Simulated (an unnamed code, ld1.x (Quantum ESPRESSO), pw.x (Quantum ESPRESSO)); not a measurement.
Equation-of-state test of one TM potential (lithium)

| Item | Value |
| --- | --- |
| Element | Li (Z = 3) |
| Generator | ld1.x (Quantum ESPRESSO) 7.5 |
| Type | norm-conserving Troullier–Martins (Kleinman–Bylander form) |
| Functional | PBE |
| Relativity | scalar-relativistic |
| Frozen core | [He] |
| Valence charge | 1 |
| Reference configuration | 2s1 2p0 |
| Partial waves | 2s (bound): rc 2.40 bohr; 2p (bound, empty): rc 4.20 bohr; 3d channel at 0.4 Ry: rc 3.25 bohr |
| Local potential | all-electron potential smoothed inside 3.80 bohr (lloc = -1) |
| Core correction | none |

Atomic tests: cutoffs needed: 6 Ry and 6 Ry (the cutoffs (Ry, on a coarse ladder) from which the occupation-weighted sum of valence levels, in a spherical-Bessel basis at the reference potential, stays within 10 and 1 mRy of its value at 400 Ry); ghost test: no extra level below or beside the all-electron valence levels (s, p, d, f tested) (spherical-Bessel basis up to 400 Ry, 20 bohr box); largest excitation error: +4.6 meV (all-electron minus pseudo) for 2s0.5 2p0, out of 2 test configurations.

Crystal test: bcc Li in pw.x 7.5, no spin, 13³ k-points, Fermi–Dirac smearing 0.01 Ry, cutoffs 35/140 Ry. The reference is all-electron LAPW (unnamed code) with the same functional, mesh and smearing; V0 and B0 come from Birch–Murnaghan fits to the pressures at five volumes. Errors are pseudo minus all-electron; Δ is the rms difference of the E(V) curves that follow from these fits, minima aligned, over ±6 % about the mean V0. Mesh and smearing are coarse, so the numbers serve the comparison and aren't converged zero-temperature values; the lattice is a test structure that the element need not adopt.

All-electron: a0 = 3.436 Å (V0 = 20.29 Å³/atom), B0 = 13.8 GPa.

Task: How far does the potential miss the all-electron equation of state?

Result: mean pressure error (GPa): -0.42; a0 (Å): 3.396; a0 error (%): -1.16; B0 error (%): -7.8; Δ (meV/atom): 2.1. The largest radius (4.20 bohr) exceeds half the bond length (2.82 bohr), so the spheres overlap, which is one possible source of error among others. This is a poor potential for the solid.

```json
{"V (Å³/atom)": "19.352", "P all-electron (GPa)": "0.71", "P pseudo (GPa)": "0.16"}
{"V (Å³/atom)": "19.862", "P all-electron (GPa)": "0.30", "P pseudo (GPa)": "-0.17"}
{"V (Å³/atom)": "20.371", "P all-electron (GPa)": "-0.05", "P pseudo (GPa)": "-0.47"}
{"V (Å³/atom)": "20.880", "P all-electron (GPa)": "-0.38", "P pseudo (GPa)": "-0.73"}
{"V (Å³/atom)": "21.390", "P all-electron (GPa)": "-0.67", "P pseudo (GPa)": "-0.97"}
```

Task: At the middle volume, how do free energy and pressure move when the wave cutoff is lowered (ecutrho kept at four times it)?

Result:

| cutoff (Ry) | shift of F (meV/atom) | shift of P (GPa) |
| --- | --- | --- |
| 16 | +0.6 | -0.01 |
| 21 | +0.1 | -0.00 |
| 28 | +0.0 | +0.00 |

Input at the middle volume:

```
&control
  calculation='scf', prefix='x', pseudo_dir='./', outdir='./tmp', tstress=.true., disk_io='none'
/
&system
  ibrav=0, nat=1, ntyp=1, ecutwfc=35, ecutrho=140, nbnd=7,
  occupations='smearing', smearing='fd', degauss=0.01
/
&electrons
  conv_thr=1e-09, mixing_beta=0.4, electron_maxstep=70
/
ATOMIC_SPECIES
Li 1.0 Li.UPF
CELL_PARAMETERS angstrom
  -1.72048458 1.72048458 1.72048458
  1.72048458 -1.72048458 1.72048458
  1.72048458 1.72048458 -1.72048458
ATOMIC_POSITIONS crystal
Li 0.0000 0.0000 0.0000
K_POINTS automatic
13 13 13 0 0 0
```

```bash
pw.x < Li.scf.in > Li.scf.out
```

Lines of the output:

```
Message from routine setup:
     using ibrav=0 with symmetry is DISCOURAGED, use correct ibrav instead
     lattice parameter (alat)  =       5.6313  a.u.
     unit-cell volume          =     137.4703 (a.u.)^3
     number of electrons       =         1.00
     number of Kohn-Sham states=            7
     kinetic-energy cutoff     =      35.0000  Ry
     charge density cutoff     =     140.0000  Ry
     scf convergence threshold =      1.0E-09
     Exchange-correlation= PBE
     number of k points=    84  Fermi-Dirac smearing, width (Ry)=  0.0100
     iteration #  1     ecut=    35.00 Ry     beta= 0.40
     total energy              =      -0.52095350 Ry
     estimated scf accuracy    <       0.00014260 Ry
     iteration #  2     ecut=    35.00 Ry     beta= 0.40
     total energy              =      -0.52120823 Ry
     estimated scf accuracy    <       0.00005311 Ry
     iteration #  3     ecut=    35.00 Ry     beta= 0.40
     total energy              =      -0.52122571 Ry
     estimated scf accuracy    <       0.00000003 Ry
     iteration #  4     ecut=    35.00 Ry     beta= 0.40
     total energy              =      -0.52122586 Ry
     estimated scf accuracy    <          9.9E-09 Ry
     iteration #  5     ecut=    35.00 Ry     beta= 0.40
     the Fermi energy is     0.4648 ev
!    total energy              =      -0.52122588 Ry
     estimated scf accuracy    <          2.2E-10 Ry
     smearing contrib. (-TS)   =      -0.00214379 Ry
     The total energy is F=E-TS. E is the sum of the following terms:
     one-electron contribution =       0.39952776 Ry
     hartree contribution      =       0.00095575 Ry
     xc contribution           =      -0.35989780 Ry
     ewald contribution        =      -0.55966780 Ry
     convergence has been achieved in   5 iterations
          total   stress  (Ry/bohr**3)                   (kbar)     P=       -4.68
     Message from routine punch:
     Nothing written, as per user request (disk_io='none')
```

The 8 pw.x runs together took about 21 s on one core of a shared server CPU.
